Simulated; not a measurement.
The cell is YScAs₂ as one 4-atom ordering (R-3m) on the rocksalt lattice; cell and atoms were relaxed with r2SCAN. It is trigonal, R-3m (No. 166); conventional cell a = 4.001 Å, c = 19.545 Å, 22.58 Å³ an atom. Sc has 6 As at 2.77 Å; Y has 6 As at 2.88 Å; As has 3 Sc at 2.77 Å and 3 Y at 2.88 Å.

```cif
data_structure
_symmetry_space_group_name_H-M 'R-3m:H'
_symmetry_Int_Tables_number 166
_cell_length_a 4.0008
_cell_length_b 4.0008
_cell_length_c 19.5452
_cell_angle_alpha 90.000
_cell_angle_beta 90.000
_cell_angle_gamma 120.000
_cell_volume 270.94
loop_
_atom_site_label
_atom_site_type_symbol
_atom_site_symmetry_multiplicity
_atom_site_Wyckoff_symbol
_atom_site_fract_x
_atom_site_fract_y
_atom_site_fract_z
_atom_site_occupancy
Sc1 Sc 3 a 0.00000 0.00000 0.00000 1
Y1 Y 3 b 0.66667 0.33333 0.83333 1
As1 As 6 c 0.33333 0.66667 0.92169 1
```

The questions ask for values computed with a plane-wave code on this geometry. Non-magnetic throughout. Whether this structure exists isn't addressed.

Task: What gap does PBE give, and where are the band edges?

Result: PBE gives no gap: the lowest nominally empty band dips 1.19 eV below the top of the last filled one (its bottom at F, the top at Γ), so the cell is a metal or semimetal at this level.

Task: What does PBE+SOC give for the gap (8×8×8 mesh)?

Result: PBE+SOC gives no gap: the lowest nominally empty band dips 1.29 eV below the top of the last filled one (its bottom at F, the top at Γ), so the cell is a metal or semimetal at this level.

Task: What does r2SCAN give for the gap (8×8×8 mesh)?

Result: r2SCAN gives no gap: the lowest nominally empty band dips 0.89 eV below the top of the last filled one (its bottom at F, the top at Γ), so the cell is a metal or semimetal at this level.

Only the levels marked +SOC include spin-orbit coupling.

Time and hardware: 5 timed runs behind this (inputs of 4 atoms) took 7.2 to 42 s of wall time each (median 26 s), on 2 threads of Arm Neoverse V1. For example: PBE band structure, 7.2 s; r2SCAN single point, 15 s; PBE relaxation, 26 s; r2SCAN relaxation, 31 s. Launch command: `dft run input.yaml --threads 2 --pin off --max-ram 2211MiB --backend cpu --events-out ev --progress --plain --runs-dir out`. Each time covers all that its run computed. The hosts were shared, and the program was a development build.
